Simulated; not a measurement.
## SiC3: from a trial structure to a relaxed crystal

Computed with DFT PBE, scalar-relativistic, plane waves, PAW. Cutoff 420 eV, Γ-centred k mesh, Gaussian smearing, no spin polarisation in the final step.

SiC3 was placed on the AlF3 structure type (R-3c, No. 167), with Si in place of Al, C in place of F, at a guessed volume.

```yaml
crystal:
  lattice:
    - [2.41597, 1.39486, 4.06580]
    - [-2.41597, 1.39486, 4.06580]
    - [0.00000, -2.78973, 4.06580]
  atoms:
    - { symbol: Si, position: [0.50000, 0.50000, 0.50000] }
    - { symbol: Si, position: [0.00000, 0.00000, 0.00000] }
    - { symbol: C, position: [0.17750, 0.32250, 0.75000] }
    - { symbol: C, position: [0.75000, 0.17750, 0.32250] }
    - { symbol: C, position: [0.32250, 0.75000, 0.17750] }
    - { symbol: C, position: [0.82250, 0.67750, 0.25000] }
    - { symbol: C, position: [0.25000, 0.82250, 0.67750] }
    - { symbol: C, position: [0.67750, 0.25000, 0.82250] }
```

Cell and atoms relax at zero pressure; the relaxation can't lower the symmetry of the start. After a coarse first stage the cell is made exact in the group found at 0.06 Å.

Energies over the elements count from the elements' standard structures at the same level, with no empirical corrections.

(1) Describe the relaxed structure.

(2) What are its volume, energy, density and gap?

Results:

(1) It ends in R-3m (No. 166). Conventional cell: a = 3.816 Å, c = 9.192 Å. Si is coordinated by 6 C at 1.89 Å; around C lie 2 Si at 1.89 Å and 4 C at 1.91 Å.

```xyz
4
Lattice="1.9080 1.1016 3.0639 -1.9080 1.1016 3.0639 0.0000 -2.2032 3.0639" Properties=species:S:1:pos:R:3 pbc="T T T"
Si    0.0000    0.0000    0.0000
C     0.9540    0.5508    1.5320
C    -0.9540    0.5508    1.5320
C     0.0000   -1.1016    1.5320
```

(2) The volume per atom is 9.66 Å³, the density is 2.76 g/cm³ and the energy over the elements is 2.11 eV/atom. The gap on the 12×12×12 mesh is 0 eV (a metal).

The final run used a 12×12×12 mesh on its 4-atom cell and 0.10 eV smearing. For metals, differences of a few meV/atom aren't resolved. Symmetry constrained the relaxation, so the result can be a saddle point.

Cost: 3 runs of about 1.9 core-minutes in all, on Intel Xeon Platinum 8488C (Sapphire Rapids) (shared hosts).